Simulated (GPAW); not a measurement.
AlCl:

```
Al Cl
1.0
     0.00000    2.84863    2.84863
     2.84863    0.00000    2.84863
     2.84863    2.84863    0.00000
Al Cl
1 1
Direct
  0.50000 0.50000 0.50000
  0.00000 0.00000 0.00000
```

The cell was built by a generator and needn't be a form met in nature.

| Item | Value |
| --- | --- |
| Program | GPAW 26.7.0 |
| Task | relaxation of cell and atoms |
| Functional | revPBE |
| Potentials or basis | the program's PAW data sets (release 1.2.1) made for this functional |
| Cutoff | 600 eV |
| Basis | pw |
| k mesh | 8 × 8 × 8 |
| Occupations | fermi-dirac, width 0.05 eV |
| Spin | no spin polarisation |

At the start: pressure 6.8 GPa; volume 23.12 Å³/atom.

How do energy, volume and symmetry change on relaxing?

Over 5 steps the energy falls by 118.1 meV/atom and the volume is 29.64 Å³/atom (+28.2 %); space group Fm-3m (No. 225, to 0.05 Å).

Step by step:
| step | energy change (eV) | largest force (eV/Å) | pressure (GPa) | volume (Å³) |
| --- | --- | --- | --- | --- |
| 1 | 0.0000 | 0.0000 | 6.78 | 46.23 |
| 2 | -0.0394 | 0.0000 | 5.96 | 47.21 |
| 3 | -0.2283 | 0.0000 | 0.87 | 56.67 |
| 4 | -0.2359 | 0.0000 | 0.11 | 58.93 |
| 5 | -0.2362 | 0.0000 | 0.01 | 59.28 |

Final structure:
```cif
data_structure
_symmetry_space_group_name_H-M 'P 1'
_symmetry_Int_Tables_number 1
_cell_length_a 4.3766
_cell_length_b 4.3766
_cell_length_c 4.3766
_cell_angle_alpha 60.000
_cell_angle_beta 60.000
_cell_angle_gamma 60.000
_cell_volume 59.28
loop_
_atom_site_label
_atom_site_type_symbol
_atom_site_fract_x
_atom_site_fract_y
_atom_site_fract_z
_atom_site_occupancy
Al1 Al 0.50000 0.50000 0.50000 1
Cl1 Cl 0.00000 0.00000 0.00000 1
```

Caveat: the real-space grid changes only in steps as the cell moves; the volume moved by over 15 % at a fixed basis, so the end points are rough.

Cost: the revPBE cell relaxation behind this (2 atoms in its input) took 66 s (wall time) on one thread of Arm Neoverse V1. The host was shared, so the time is rough.
